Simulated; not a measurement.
Relaxed sheet of LaTeBr:

```
La Te Br
1.0
     4.54330    0.00000    0.00000
    -2.27165    3.93461    0.00000
     0.00000    0.00000   32.00000
La Te Br
1 1 1
Direct
  0.00000 0.00000 0.50076
  0.33333 0.66667 0.55247
  0.66667 0.33333 0.44677
```

Method: DFT PBE+D3(BJ), scalar-relativistic, plane waves, PAW. Plane waves to 420 eV, a k mesh through Γ of 9×9×1 on the computed 3-atom cell and Gaussian smearing (0.02 eV); no spin polarisation. No periodic images along c.

Atoms relax at each strain; gaps are the least on the k mesh and, where one was run, the band path; stress is positive in compression. Unstrained, the thickness is 3.383 Å; its gap was read on the k mesh alone and doesn't compare with the rows, so it is left out.

(1) How does it respond to strain along x (y held)?

Spin-orbit coupling is left out, which matters for the bands of heavy elements. Empty f levels come out too low without a Hubbard U and can form the conduction band's edge or flat bands above it. The sheet is a generated trial structure of the 1T type, which may not exist.

Results:

(1) 
```json
{"strain (%)": "-2", "ΔE (meV/cell)": "5.7", "σxx (N/m)": "0.51", "σyy (N/m)": "0.11", "gap": "2.25 eV", "thickness (Å)": "3.438"}
{"strain (%)": "+2", "ΔE (meV/cell)": "5.3", "σxx (N/m)": "-0.48", "σyy (N/m)": "-0.11", "gap": "2.47 eV", "thickness (Å)": "3.329"}
{"strain (%)": "+5", "ΔE (meV/cell)": "32.2", "σxx (N/m)": "-1.13", "σyy (N/m)": "-0.28", "gap": "2.50 eV", "thickness (Å)": "3.249"}
```

The stresses at ±2 % give C11 = 25 N/m along the strain and C12 = 5 N/m across it. The energy's curvature, (ΔE₊ + ΔE₋)/(ε²·A) with A = 17.88 Å², gives 25 N/m for C11.

Wall-clock times with 3 atoms in the input, where recorded: PBE+D3(BJ) cell relaxation, 25 s; PBE+D3(BJ) relaxation (3 runs), 78 to 85 s each. They ran on 2 threads of Arm Neoverse V1. Launch command: `dft run input.yaml --threads 2 --pin off --max-ram 5632MiB --backend cpu --events-out ev --progress --plain --runs-dir out`. The times give a sense of scale, and aren't a controlled comparison. The hosts were shared, and the program was a development build.
